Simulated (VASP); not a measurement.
**CsH: vacancies and antisites compared**

Which native defect is cheapest in CsH, and how does that change with the growth condition? The start is a cell from a database of measured crystal structures.

Main program and level: VASP 6.6.1; PBEsol; plane waves and PAW (Cs_sv, H), in the first sound run; inputs show where later runs differ.

The database entry behind the starting cell differs from later determinations by our own check (0.1 to 0.3 % short, probably kX units), so it need not match the best structure at ambient conditions.

## 1. The host crystal

Symmetry: Fm-3m, No. 225, cubic system. Conventional cell: a = 6.376 Å, b = 6.376 Å, c = 6.376 Å, α = 90.00°, β = 90.00°, γ = 90.00°. Nearest to Cs lie 6 H at 3.19 Å. H has 6 Cs at 3.19 Å nearest. Farther neighbours are not listed.

Structure file:

```xyz
2
Lattice="0.0000 3.1880 3.1880 3.1880 0.0000 3.1880 3.1880 3.1880 0.0000" Properties=species:S:1:pos:R:3 pbc="T T T"
Cs    0.0000    0.0000    0.0000
H     3.1880    3.1880    3.1880
```

## 2. The host at zero pressure

The later steps need the crystal at this functional's own lattice; a raised cutoff keeps the stress reliable while the cell changes.

INCAR reads:

```
SYSTEM = CsH
PREC = Accurate
ENCUT = 350
EDIFF = 1E-06
NELM = 120
ISMEAR = 0
SIGMA = 0.05
LREAL = .FALSE.
ALGO = Normal
GGA = PS
NBANDS = 11
LORBIT = 11
LWAVE = .FALSE.
LCHARG = .FALSE.
KPAR = 8
IBRION = 2
NSW = 40
ISIF = 3
EDIFFG = -0.02
POTIM = 0.4
```

POSCAR reads:

```
CsH
1.0
    0.0000000000      3.1880000000      3.1880000000
    3.1880000000      0.0000000000      3.1880000000
    3.1880000000      3.1880000000      0.0000000000
Cs H
1 1
Direct
    0.0000000000      0.0000000000      0.0000000000
    0.5000000000      0.5000000000      0.5000000000
```

KPOINTS reads:

```
Automatic mesh
0
Gamma
5 5 5
0 0 0
```

PAW data sets: Cs_sv and H (PBE family, release 64).

Launch:

```bash
> mpirun -np 8 vasp_std
```

Output:

```text
[banner, memory and clock lines left out]
running    8 mpi-ranks, on    1 nodes
 distrk:  each k-point on    1 cores,    8 groups
 distr:  one band on    1 cores,    1 groups

 POSCAR found type information on POSCAR CsH
 POSCAR found :  2 types and       2 ions
|                                                                             |
|           W    W    AA    RRRRR   N    N  II  N    N   GGGG   !!!           |
|           W    W   A  A   R    R  NN   N  II  NN   N  G    G  !!!           |
|           W    W  A    A  R    R  N N  N  II  N N  N  G       !!!           |
|           W WW W  AAAAAA  RRRRR   N  N N  II  N  N N  G  GGG   !            |
|           WW  WW  A    A  R   R   N   NN  II  N   NN  G    G                |
|           W    W  A    A  R    R  N    N  II  N    N   GGGG   !!!           |
|                                                                             |
|     For optimal performance we recommend to set                             |
|       NCORE = 2 up to number-of-cores-per-socket                            |
|     NCORE specifies how many cores store one orbital (NPAR=cpu/NCORE).      |
|     This setting can greatly improve the performance of VASP for DFT.       |
|     The default, NCORE=1 might be grossly inefficient on modern             |
|     multi-core architectures or massively parallel machines. Do your        |
|     Unfortunately you need to use the default for GW and RPA                |
|     calculations (for HF NCORE is supported but not extensively tested      |
|     yet).                                                                   |
|                                                                             |

|                                                                             |
|               ----> ADVICE to this user running VASP <----                  |
|                                                                             |
|     You enforced a specific xc type in the INCAR file but a different       |
|     [... a line on the potential file left out ...]
|     I HOPE YOU KNOW WHAT YOU ARE DOING!                                     |
|                                                                             |

 LDA part: xc-table for (Slater+PW92), standard interpolation
 POSCAR, INCAR and KPOINTS ok, starting setup
 FFT: planning ... GRIDC
 FFT: planning ... GRID_SOFT
 FFT: planning ... GRID
 WAVECAR not read
 entering main loop
       N       E                     dE             d eps       ncg     rms          rms(c)
DAV:   1     0.359580709504E+02    0.35958E+02   -0.34916E+03   220   0.573E+02
DAV:   2    -0.238734540724E+01   -0.38345E+02   -0.36900E+02   250   0.101E+02
DAV:   3    -0.528337557221E+01   -0.28960E+01   -0.28921E+01   265   0.310E+01
DAV:   4    -0.530650096329E+01   -0.23125E-01   -0.23124E-01   241   0.330E+00
DAV:   5    -0.530660753537E+01   -0.10657E-03   -0.10657E-03   269   0.232E-01    0.340E+00
DAV:   6    -0.468998255261E+01    0.61662E+00   -0.55388E-01   238   0.289E+00    0.143E+00
DAV:   7    -0.456574644116E+01    0.12424E+00   -0.50611E-01   243   0.266E+00    0.612E-01
DAV:   8    -0.458705819611E+01   -0.21312E-01   -0.59706E-02   235   0.109E+00    0.343E-01
DAV:   9    -0.458130803242E+01    0.57502E-02   -0.11381E-02   249   0.490E-01    0.345E-02
DAV:  10    -0.458154706744E+01   -0.23904E-03   -0.19132E-03   229   0.174E-01    0.316E-02
DAV:  11    -0.458161476712E+01   -0.67700E-04   -0.23175E-04   232   0.685E-02    0.188E-02
DAV:  12    -0.458160441217E+01    0.10355E-04   -0.39301E-05   252   0.306E-02    0.160E-03
DAV:  13    -0.458160529810E+01   -0.88593E-06   -0.46543E-06   226   0.918E-03
   1 F= -.45816053E+01 E0= -.45816053E+01  d E =-.458161E+01
 curvature:   0.00 expect dE= 0.000E+00 dE for cont linesearch  0.000E+00
 trial: gam= 0.00000 g(F)=  0.208E-62 g(S)=  0.457E-02 ort = 0.000E+00 (trialstep = 0.100E+01)
 search vector abs. value=  0.457E-02
 bond charge predicted
       N       E                     dE             d eps       ncg     rms          rms(c)
DAV:   1    -0.460043555532E+01   -0.18831E-01   -0.30599E-01   220   0.288E+00    0.502E-01
DAV:   2    -0.458899583640E+01    0.11440E-01   -0.14443E-02   220   0.602E-01    0.232E-01
DAV:   3    -0.458569976095E+01    0.32961E-02   -0.11351E-02   234   0.533E-01    0.516E-02
DAV:   4    -0.458569814766E+01    0.16133E-05   -0.60628E-05   240   0.576E-02    0.230E-02
DAV:   5    -0.458570451650E+01   -0.63688E-05   -0.13655E-05   229   0.210E-02    0.554E-03
DAV:   6    -0.458570399924E+01    0.51726E-06   -0.60470E-07   218   0.427E-03
   2 F= -.45857040E+01 E0= -.45857040E+01  d E =-.409870E-02
[...]
3 F= -.45910766E+01 E0= -.45910766E+01  d E =-.947130E-02
[...]
4 F= -.45854139E+01 E0= -.45854139E+01  d E =-.380858E-02
 curvature:  13.09 expect dE= 0.427E-01 dE for cont linesearch  0.427E-01
 ZBRENT: bracketing found
 ZBRENT: interpolating
 opt :   4.2512  next Energy=    -4.591752 (dE=-0.101E-01)
 bond charge predicted
       N       E                     dE             d eps       ncg     rms          rms(c)
DAV:   1    -0.475820007136E+01   -0.17279E+00   -0.33949E+00   220   0.946E+00    0.167E+00
DAV:   2    -0.462923659860E+01    0.12896E+00   -0.16453E-01   220   0.207E+00    0.775E-01
DAV:   3    -0.459192777838E+01    0.37309E-01   -0.12986E-01   226   0.182E+00    0.166E-01
DAV:   4    -0.459179178227E+01    0.13600E-03   -0.74922E-04   237   0.198E-01    0.771E-02
DAV:   5    -0.459180798774E+01   -0.16205E-04   -0.18260E-04   232   0.769E-02    0.190E-02
DAV:   6    -0.459180861011E+01   -0.62237E-06   -0.78958E-06   232   0.155E-02
   5 F= -.45918086E+01 E0= -.45918086E+01  d E =-.102033E-01
 curvature:  -0.21 expect dE=-0.138E-05 dE for cont linesearch -0.138E-05
 trial: gam=-0.03670 g(F)=  0.315E-65 g(S)=  0.666E-05 ort = 0.174E-03 (trialstep = 0.165E+01)
 search vector abs. value=  0.979E-08
 reached required accuracy - stopping structural energy minimisation
```

Wall time 4 s (8 MPI ranks of AMD EPYC 9R45, shared host); peak memory 1.2 GiB; 28 s of CPU time.

Lines that name or quote the potential files are left out of all logs, and their timing lines are given in words.

OUTCAR, selected parts (step 2):

```text
ion  position               nearest neighbor table
   1  0.000  0.000  0.000-
   2  0.500  0.500  0.500-

  LATTYP: Found a face centered cubic cell.
 ALAT       =     6.3760000000

 Subroutine GETGRP returns: Found 48 space group operations
 (whereof 48 operations were pure point group operations)

The static configuration has the point symmetry O_h .

 Found     10 irreducible k-points:

   k-points           NKPTS =     10   k-points in BZ     NKDIM =     10   number of bands    NBANDS=     11

   dimension x,y,z NGX =    28 NGY =   28 NGZ =   28
   dimension x,y,z NGXF=    56 NGYF=   56 NGZF=   56

   ENCUT  =  350.0 eV  25.72 Ry    5.07 a.u.   6.88  6.88  6.88*2*pi/ulx,y,z

   NELECT =      10.0000    total number of electrons

 k-points in reciprocal lattice and weights: Automatic mesh
   0.00000000  0.00000000  0.00000000       0.008
   0.20000000  0.00000000  0.00000000       0.064
   0.40000000  0.00000000  0.00000000       0.064
   0.20000000  0.20000000  0.00000000       0.048
   0.40000000  0.20000000  0.00000000       0.192
  -0.40000000  0.20000000  0.00000000       0.192
  -0.20000000  0.20000000  0.00000000       0.096
   0.40000000  0.40000000  0.00000000       0.048
  -0.40000000  0.40000000  0.00000000       0.096
  -0.40000000  0.40000000  0.20000000       0.192

 average (electrostatic) potential at core
       1 -50.4172       2 -32.2606

 E-fermi :   0.4522

 k-point     1 :       0.0000    0.0000    0.0000
  band No.  band energies     occupation
      1     -21.0894      2.00000
      2      -7.4511      2.00000
      3      -7.4511      2.00000
      4      -7.4511      2.00000
      5      -1.5400      2.00000
      6       5.5119      0.00000
      7       5.5119      0.00000
      8       5.5119      0.00000
      9       6.4521      0.00000
     10       7.4227      0.00000
    ...

 k-point     2 :       0.2000    0.0000    0.0000
  band No.  band energies     occupation
      1     -21.0540      2.00000
      2      -7.8534      2.00000
      3      -7.4911      2.00000
      4      -7.4911      2.00000
      5      -0.9024      2.00000
      6       4.3390      0.00000
      7       5.6547      0.00000
      8       5.6547      0.00000
      9       6.2388      0.00000
     10       6.9793      0.00000
    ...

 k-point     3 :       0.4000    0.0000    0.0000
  band No.  band energies     occupation
      1     -20.9956      2.00000
      2      -8.4015      2.00000
      3      -7.5539      2.00000
      4      -7.5539      2.00000
      5       0.1758      2.00000
      6       2.7319      0.00000
      7       5.1257      0.00000
      8       5.1257      0.00000
      9       7.3076      0.00000
     10       8.3613      0.00000
    ...

  Total       -0.0107219     -0.0107219     -0.0107219     -0.0000000     -0.0000000     -0.0000000
  in kB       -0.2843033     -0.2843033     -0.2843033     -0.0000000     -0.0000000     -0.0000000
  external PRESSURE =      -0.2843033 kB  Pullay stress =       0.0000000 kB

  energy-cutoff  :      350.00
  volume of cell :       60.42
      direct lattice vectors                 reciprocal lattice vectors
    -0.000000000  3.114509583  3.114509583    -0.160538918  0.160538918  0.160538918
     3.114509583  0.000000000  3.114509583     0.160538918 -0.160538918  0.160538918
     3.114509583  3.114509583  0.000000000     0.160538918  0.160538918 -0.160538918

 POSITION                                       TOTAL-FORCE (eV/Angst)
 -----------------------------------------------------------------------------------
      0.00000      0.00000      0.00000         0.000000     -0.000000     -0.000000
      3.11451      3.11451      3.11451         0.000000      0.000000      0.000000
 -----------------------------------------------------------------------------------
    total drift:                               -0.000000      0.000000      0.000000

  FREE ENERGIE OF THE ION-ELECTRON SYSTEM (eV)
  ---------------------------------------------------
  free  energy   TOTEN  =        -4.5918086101 eV

  energy  without entropy=       -4.5918086101  energy(sigma->0) =       -4.59180861

 reached required accuracy - stopping structural energy minimisation

 total charge
# of ion       s       p       d       tot
------------------------------------------
    1        1.860   4.681   0.041   6.582
    2        0.482   0.000   0.000   0.482
--------------------------------------------------
tot          2.342   4.681   0.041   7.064

[... 3 further parts left out ...]
```

The gap is read on the k-mesh alone, so it is an upper bound where the band edges lie off the mesh. The PAW data sets were made with PBE, which is usual practice but a small mismatch for other functionals. The run keeps the 48 symmetry operations of its start, so it cannot find a distortion of lower symmetry.

The steps of the relaxation:

| step | energy less that of the first step (eV) | largest force (eV/Å) | pressure (GPa) | volume (Å³) |
| --- | --- | --- | --- | --- |
| 1 | 0.0000 | 0.0000 | -0.69 | 64.80 |
| 2 | -0.0041 | 0.0000 | -0.55 | 63.75 |
| 3 | -0.0095 | 0.0000 | -0.20 | 61.51 |
| 4 | -0.0038 | 0.0000 | 0.66 | 57.18 |
| 5 | -0.0102 | 0.0000 | -0.03 | 60.42 |

| conventional cell, symmetrised | before | after | change |
| --- | --- | --- | --- |
| a (Å) | 6.376 | 6.229 | -2.3 % |
| b (Å) | 6.376 | 6.229 | -2.3 % |
| c (Å) | 6.376 | 6.229 | -2.3 % |
| volume (Å³/atom) | 32.40 | 30.21 | -6.8 % |

The relaxed structure:

```xyz
2
Lattice="0.0000 3.1145 3.1145 3.1145 0.0000 3.1145 3.1145 3.1145 0.0000" Properties=species:S:1:pos:R:3 pbc="T T T"
Cs    0.0000    0.0000    0.0000
H     3.1145    3.1145    3.1145
```

Numbers from this step:

* electronic cycles: 40
* electrons: 10
* free energy (TOTEN): -4.592 eV
* Fermi energy: 0.4522 eV
* labelled metallic, from the levels on this mesh: no
* gap on the k-mesh: 2.556 eV
* least direct gap on the k-mesh: 2.556 eV

The run ended after 5 ionic steps, 0.010 eV below its first step, once forces and stress met EDIFFG = -0.02.

## 3. Relax the host again, on a new basis

The volume changed by more than 5 %, so the plane waves of the start no longer fit; a second relaxation removes that error.

Edit INCAR of step 2 so:

```diff
@@ -16,3 +16,3 @@
 IBRION = 2
-NSW = 40
+NSW = 30
 ISIF = 3
```

POSCAR reads:

```
CsH
1.0
    0.0000000000      3.1145095832      3.1145095832
    3.1145095832      0.0000000000      3.1145095832
    3.1145095832      3.1145095832      0.0000000000
Cs H
1 1
Direct
    0.0000000000      0.0000000000      0.0000000000
    0.5000000000      0.5000000000      0.5000000000
```

KPOINTS is that of step 2.

Launch:

```bash
> mpirun -np 8 vasp_std
```

Output:

```text
[banner, memory and clock lines left out]
running    8 mpi-ranks, on    1 nodes
 distrk:  each k-point on    1 cores,    8 groups
 distr:  one band on    1 cores,    1 groups

 POSCAR found type information on POSCAR CsH
 POSCAR found :  2 types and       2 ions
 [... a notice as in an earlier step ...]

 [... a notice as in an earlier step ...]

 LDA part: xc-table for (Slater+PW92), standard interpolation
 POSCAR, INCAR and KPOINTS ok, starting setup
 FFT: planning ... GRIDC
 FFT: planning ... GRID_SOFT
 FFT: planning ... GRID
 WAVECAR not read
 entering main loop
       N       E                     dE             d eps       ncg     rms          rms(c)
DAV:   1     0.379722515538E+02    0.37972E+02   -0.34506E+03   220   0.562E+02
DAV:   2    -0.252287792660E+01   -0.40495E+02   -0.39261E+02   288   0.107E+02
DAV:   3    -0.531692835600E+01   -0.27941E+01   -0.27920E+01   279   0.309E+01
DAV:   4    -0.533350115178E+01   -0.16573E-01   -0.16572E-01   244   0.284E+00
DAV:   5    -0.533356496614E+01   -0.63814E-04   -0.63814E-04   272   0.180E-01    0.347E+00
DAV:   6    -0.470234430818E+01    0.63122E+00   -0.55757E-01   232   0.307E+00    0.147E+00
DAV:   7    -0.457110603078E+01    0.13124E+00   -0.50954E-01   243   0.280E+00    0.604E-01
DAV:   8    -0.459063171364E+01   -0.19526E-01   -0.59479E-02   237   0.114E+00    0.323E-01
DAV:   9    -0.458532884544E+01    0.53029E-02   -0.10745E-02   252   0.499E-01    0.325E-02
DAV:  10    -0.458552888039E+01   -0.20003E-03   -0.17497E-03   223   0.171E-01    0.297E-02
DAV:  11    -0.458558030707E+01   -0.51427E-04   -0.20413E-04   229   0.661E-02    0.188E-02
DAV:  12    -0.458556983857E+01    0.10468E-04   -0.37051E-05   244   0.311E-02    0.159E-03
DAV:  13    -0.458557061519E+01   -0.77662E-06   -0.43439E-06   237   0.887E-03
   1 F= -.45855706E+01 E0= -.45855706E+01  d E =-.458557E+01
 curvature:   0.00 expect dE= 0.000E+00 dE for cont linesearch  0.000E+00
 trial: gam= 0.00000 g(F)=  0.117E-64 g(S)=  0.234E-04 ort = 0.000E+00 (trialstep = 0.100E+01)
 search vector abs. value=  0.234E-04
 reached required accuracy - stopping structural energy minimisation
```

Elapsed: 1.6 s, on 8 MPI ranks; peak memory 1 GiB.

OUTCAR, selected parts (step 3):

```text
  LATTYP: Found a face centered cubic cell.
 ALAT       =     6.2290191664

The static configuration has the point symmetry O_h .

 Found     10 irreducible k-points:

   ENCUT  =  350.0 eV  25.72 Ry    5.07 a.u.   6.72  6.72  6.72*2*pi/ulx,y,z

   NELECT =      10.0000    total number of electrons

 E-fermi :   0.4533

 k-point     1 :       0.0000    0.0000    0.0000
  band No.  band energies     occupation
      1     -21.0893      2.00000
      2      -7.4511      2.00000
      3      -7.4511      2.00000
      4      -7.4511      2.00000
      5      -1.5385      2.00000
      6       5.5126      0.00000
      7       5.5126      0.00000
      8       5.5126      0.00000
      9       6.4552      0.00000
     10       7.4230      0.00000
    ...

 k-point     2 :       0.2000    0.0000    0.0000
  band No.  band energies     occupation
      1     -21.0539      2.00000
      2      -7.8534      2.00000
      3      -7.4911      2.00000
      4      -7.4911      2.00000
      5      -0.9016      2.00000
      6       4.3406      0.00000
      7       5.6553      0.00000
      8       5.6553      0.00000
      9       6.2411      0.00000
     10       6.9795      0.00000
    ...

  Total       -0.0201228     -0.0201228     -0.0201228      0.0000000      0.0000000      0.0000000
  in kB       -0.5335810     -0.5335810     -0.5335810      0.0000000      0.0000000      0.0000000
  external PRESSURE =      -0.5335810 kB  Pullay stress =       0.0000000 kB

  energy-cutoff  :      350.00
  volume of cell :       60.42
      direct lattice vectors                 reciprocal lattice vectors
     0.000000000  3.114509583  3.114509583    -0.160538918  0.160538918  0.160538918
     3.114509583  0.000000000  3.114509583     0.160538918 -0.160538918  0.160538918
     3.114509583  3.114509583  0.000000000     0.160538918  0.160538918 -0.160538918

 POSITION                                       TOTAL-FORCE (eV/Angst)
 -----------------------------------------------------------------------------------
      0.00000      0.00000      0.00000         0.000000      0.000000      0.000000
      3.11451      3.11451      3.11451         0.000000      0.000000     -0.000000
 -----------------------------------------------------------------------------------
    total drift:                               -0.000000      0.000000      0.000000

  FREE ENERGIE OF THE ION-ELECTRON SYSTEM (eV)
  ---------------------------------------------------
  free  energy   TOTEN  =        -4.5855706152 eV

  energy  without entropy=       -4.5855706152  energy(sigma->0) =       -4.58557062

 total charge
# of ion       s       p       d       tot
------------------------------------------
    1        1.860   4.682   0.041   6.583
    2        0.482   0.000   0.000   0.482
--------------------------------------------------
tot          2.342   4.682   0.041   7.065

[... 6 parts as in an earlier step ...]

[... 5 further parts left out ...]
```

CONTCAR:

```
CsH
   1.00000000000000
     0.0000000000000000    3.1145095831999998    3.1145095831999998
     3.1145095831999998    0.0000000000000000    3.1145095831999998
     3.1145095831999998    3.1145095831999998    0.0000000000000000
  Cs              H
     1     1
Direct
     0.0000000000000000    0.0000000000000000    0.0000000000000000
     0.5000000000000000    0.5000000000000000    0.5000000000000000
```

Little changed from the start: no atom moved by 0.005 Å and no cell edge by 0.1 %.

This step gave:

* electronic cycles: 13
* free energy (TOTEN): -4.586 eV
* Fermi energy: 0.4533 eV
* gap on the k-mesh: 2.557 eV
* least direct gap on the k-mesh: 2.557 eV

The start already met the threshold, so nothing moved.

[end of part 1 of 11]

[Lines on the potential files, build, host, timing and source positions are cut from VASP's logs without a mark.]

[Logs are printed without paths, hosts, clocks, repeated set-up lines and the standing remarks that a program may print on its own settings, such as how far it seeks lower states.]

[Hosts, paths, dates, database ids (printed as entryN), source tags and the programs' standing remarks are cut or masked in the printed files.]

[In band tables of VASP the shares of atoms and orbitals are scaled to a sum of 1 inside the atoms' spheres.]

[Runs that stopped without an error message from VASP are left out.]
